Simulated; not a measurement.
Relaxed free-standing sheet of GdN:

```xyz
2
Lattice="3.8458 0.0000 0.0000 -1.9229 3.3305 0.0000 0.0000 0.0000 28.0000" Properties=species:S:1:pos:R:3 pbc="T T F"
Gd    0.0000    2.2204   14.0000
N     1.9229    1.1102   14.0000
```

The calculation used DFT PBE+D3(BJ), scalar-relativistic, plane waves, PAW. Plane waves to 420 eV, a k mesh through Γ of 12×12×1 on the computed 2-atom cell and Gaussian smearing (0.02 eV); collinear spin with starting moments 7.4 0.0 μB. The sheet is isolated along c (Coulomb cut-off).

```yaml
Band_gap_on_the_sampled_k_points: 0.30 eV
Least_direct_gap: 1.33 eV
Ionisation_potential_from_the_Kohn-Sham_band_edge: 2.78 eV
Electron_affinity_from_the_Kohn-Sham_band_edge: 2.47 eV
Moment: 7.00 μB per cell
Bader_charges_e: Gd1 1.79, N2 -1.79
```

The state reached may not be the lowest one. Spin-orbit coupling is left out, which matters for the bands of heavy elements. Without a Hubbard U the f levels lie too near the Fermi level, so gaps, band edges and the localisation of f electrons are unreliable. The sheet is a generated trial structure of the honeycomb type, which may not exist. Gaps are read on the k points sampled, so a band crossing between them can be missed. Semilocal functionals without U can misjudge the magnetic state of such a slab.

Cost: the PBE+D3(BJ) single point behind this (2 atoms in its input) took 55 s of wall time on 4 threads of Arm Neoverse V1, with a peak memory of 0.94 GiB. Launch command: `dft run input.yaml --threads 4 --pin off --max-ram 10240MiB --backend cpu --events-out ev --progress --plain --runs-dir out`. The host was shared with other jobs. The program was a development build.
